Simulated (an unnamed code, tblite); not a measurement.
Sr₂TeS: GFN2-xTB, run from Python

These are simulated results from tblite 0.8.0, not measurements. The cell was built from a prototype and was relaxed with r2SCAN in plane waves (unnamed code). It may be hypothetical. All runs are without spin polarisation.

The symmetry is R-3m (No. 166, trigonal); conventional cell a = 4.493 Å, c = 22.203 Å, 32.35 Å³ an atom. S is surrounded by 6 Sr at 3.09 Å; Te is surrounded by 6 Sr at 3.29 Å; Sr is surrounded by 3 S at 3.09 Å and 3 Te at 3.29 Å.

tblite solves periodic systems at the zone centre alone, so the script builds a cluster of 3×3×1 conventional cells (108 atoms), which folds in a coarse mesh of k points.

run.py reads:

```python
import json
from ase import Atoms
from ase.build import make_supercell
from ase.units import Bohr, GPa, Hartree
from tblite.interface import Calculator

atoms = Atoms(['S', 'Te', 'Sr', 'Sr'],
              cell=[[2.246529, 1.297034, 7.400944], [-2.246529, 1.297034, 7.400944], [-0.0, -2.594068, 7.400944]],
              scaled_positions=[[1.0, 0.0, -0.0], [0.5, 0.5, 0.5], [0.257783, 0.257783, 0.257783], [0.742217, 0.742217, 0.742217]],
              pbc=True)
cluster = make_supercell(atoms, [[3, -3, 0], [0, 3, -3], [1, 1, 1]])
calc = Calculator('GFN2-xTB', cluster.numbers, cluster.positions / Bohr, lattice=cluster.cell[:] / Bohr, periodic=cluster.pbc)
calc.set('temperature', 0.02 / Hartree)
calc.set('max-iter', 150)
res = calc.singlepoint()
levels = res.get('orbital-energies') * Hartree
nv = round(res.get('orbital-occupations').sum() / 2)
cells = len(cluster) // len(atoms)
out = {'energy_per_cell': res.get('energy') * Hartree / cells, 'homo': levels[nv - 1], 'lumo': levels[nv],
       'stress': (-res.get('virial') * Hartree / cluster.get_volume() / GPa).tolist(), 'charges': res.get('charges')[:len(atoms)].tolist(), 'electrons': 2 * nv / cells}
json.dump(out, open('results.json', 'w'))
for key, value in out.items():
    print(key, value)
```

Command: `python run.py`.

The log:

```
------------------------------------------------------------
  cycle        total energy    energy error   density error
------------------------------------------------------------
      1     -175.4427467530  -1.7568908E+02   4.9795431E-01
      2     -107.5195591569   6.7923188E+01   5.2107022E-01
      3     -173.9183829015  -6.6398824E+01   4.0014556E-01
      4     -194.1061950570  -2.0187812E+01   2.1294946E-01
      5     -201.0199047122  -6.9137097E+00   1.1818225E-01
      6     -203.0429499357  -2.0230452E+00   9.2051497E-02
      7     -191.2979273882   1.1745023E+01   3.4395430E-01
      8     -198.1134128960  -6.8154855E+00   2.2736837E-01
      9     -201.6925848865  -3.5791720E+00   1.2525667E-01
     10     -203.2581023428  -1.5655175E+00   3.8858431E-02
     11     -203.1871925457   7.0909797E-02   3.0610560E-02
     12     -203.2521681109  -6.4975565E-02   2.3231800E-02
     13     -203.4222976137  -1.7012950E-01   6.7314371E-03
     14     -203.4136298800   8.6677336E-03   1.0994114E-02
     15     -203.4076815353   5.9483447E-03   1.2895536E-02
     16     -203.4100571848  -2.3756495E-03   1.2102313E-02
     17     -203.4128302241  -2.7730393E-03   1.1116746E-02
     18     -203.4241303212  -1.1300097E-02   6.2566361E-03
     19     -203.4243506267  -2.2030549E-04   6.2872726E-03
     20     -203.4256345283  -1.2839016E-03   5.4554992E-03
     21     -203.4294669204  -3.8323921E-03   2.4269905E-03
     22     -203.4306194210  -1.1525006E-03   1.7095110E-03
     23     -203.4306196994  -2.7839798E-07   1.8673298E-03
     24     -203.4306603910  -4.0691583E-05   1.6148756E-03
     25     -203.4305499129   1.1047808E-04   2.2036041E-03
     26     -203.4305194906   3.0422329E-05   2.2432224E-03
     27     -203.4306505250  -1.3103447E-04   9.8979795E-04
     28     -203.4306767560  -2.6230955E-05   6.5957054E-04
     29     -203.4306896776  -1.2921611E-05   6.3024412E-04
     30     -203.4306934820  -3.8043887E-06   6.2628160E-04
     31     -203.4306370547   5.6427231E-05   9.2481452E-04
     32     -203.4306839210  -4.6866292E-05   6.3483367E-04
     33     -203.4306942263  -1.0305294E-05   5.7285877E-04
     34     -203.4307085834  -1.4357113E-05   4.9802484E-04
     35     -203.4307139720  -5.3885033E-06   4.8627612E-04
     36     -203.4307126780   1.2939771E-06   4.7423136E-04
     37     -203.4307622147  -4.9536746E-05   2.3035603E-04
     38     -203.4307655664  -3.3516841E-06   1.9167742E-04
     39     -203.4307656918  -1.2543123E-07   1.8913311E-04
     40     -203.4307669443  -1.2525060E-06   1.4536964E-04
     41     -203.4307673362  -3.9186048E-07   1.3398898E-04
     42     -203.4307667740   5.6222623E-07   1.4060025E-04
     43     -203.4307668754  -1.0141588E-07   1.3727801E-04
     44     -203.4307591143   7.7611077E-06   1.9696327E-04
     45     -203.4307584073   7.0698499E-07   2.0480883E-04
     46     -203.4307533855   5.0217971E-06   2.3657069E-04
     47     -203.4307518930   1.4924861E-06   2.4553116E-04
     48     -203.4307520155  -1.2247338E-07   2.4483556E-04
     49     -203.4307525904  -5.7491042E-07   2.4189054E-04
     50     -203.4307519987   5.9169449E-07   2.5275468E-04
     51     -203.4307524087  -4.0995715E-07   2.5143388E-04
     52     -203.4307549071  -2.4984477E-06   2.2904053E-04
     53     -203.4307546926   2.1446880E-07   2.3073154E-04
     54     -203.4307556766  -9.8399306E-07   2.2318386E-04
     55     -203.4307629539  -7.2772555E-06   1.6093762E-04
     56     -203.4307630150  -6.1130578E-08   1.5485986E-04
     57     -203.4307629062   1.0886612E-07   1.5504446E-04
     58     -203.4307601569   2.7492926E-06   1.8549926E-04
     59     -203.4307598967   2.6015556E-07   1.9685465E-04
     60     -203.4307640816  -4.1848705E-06   1.4184759E-04
     61     -203.4307656990  -1.6174583E-06   1.1174098E-04
     62     -203.4307659021  -2.0304199E-07   1.0804103E-04
     63     -203.4307669201  -1.0179782E-06   8.3687119E-05
     64     -203.4307675931  -6.7307454E-07   6.1816539E-05
     65     -203.4307676110  -1.7896241E-08   5.9690199E-05
     66     -203.4307676144  -3.3333265E-09   6.2715331E-05
     67     -203.4307678488  -2.3439452E-07   4.6318781E-05
     68     -203.4307678490  -2.0710900E-10   4.6242267E-05
     69     -203.4307678295   1.9490187E-08   5.3043993E-05
     70     -203.4307676078   2.2167305E-07   4.5178613E-05
     71     -203.4307674765   1.3127209E-07   4.4073536E-05
     72     -203.4307676614  -1.8486523E-07   3.4663430E-05
     73     -203.4307676161   4.5258219E-08   3.6552931E-05
     74     -203.4307675855   3.0650682E-08   3.7353729E-05
     75     -203.4307678091  -2.2363147E-07   2.3472980E-05
     76     -203.4307678221  -1.2963000E-08   2.2511560E-05
     77     -203.4307678103   1.1738507E-08   2.3306825E-05
     78     -203.4307678366  -2.6295226E-08   2.1033251E-05
     79     -203.4307678857  -4.9053199E-08   1.6509010E-05
------------------------------------------------------------

energy_per_cell -205.02345015447685
homo -8.943012487910392
lumo -8.943012203438457
stress [[0.5663744989684335, -4.8140205886064324e-05, -2.2598172493537004e-06], [-4.814020588607404e-05, 0.5663204090710157, -3.2883009177874787e-06], [-2.259817249366782e-06, -3.288300917732167e-06, -0.5994371396136716]]
charges [-0.8285221166991541, -0.17832688688293719, 0.5034573645059893, 0.5034321945926493]
electrons 16.0
```

The cycle table is in hartree for the whole cluster, and the lines after it are in eV (the energy for one cell). The printed stress is in GPa and positive in compression, and the pressure is its mean diagonal.

GFN2-xTB gives no gap at the points read. On the same cell, plane-wave PBE (unnamed code, 6×6×6 k points and the special points) gives a gap of 1.70 eV and r2SCAN a gap of 2.07 eV; on shared hosts these took about 9.1 and 20 core-seconds on the 4-atom cell. Spin-orbit coupling, left out in all these runs, can cut or reorder the gap by tenths of an eV, up to about 1 eV with Pb or Bi. This method closes a gap that PBE finds, a failure in kind.

The pressure on this cell is 0.2 GPa (positive in compression).

xTB was fitted mostly to molecules, and a small cluster samples few k points, so gaps, pressures and kinks along a curve can be far from a solid's.

Spin-orbit coupling is left out, which matters wherever the heavy atoms make up the band edges.
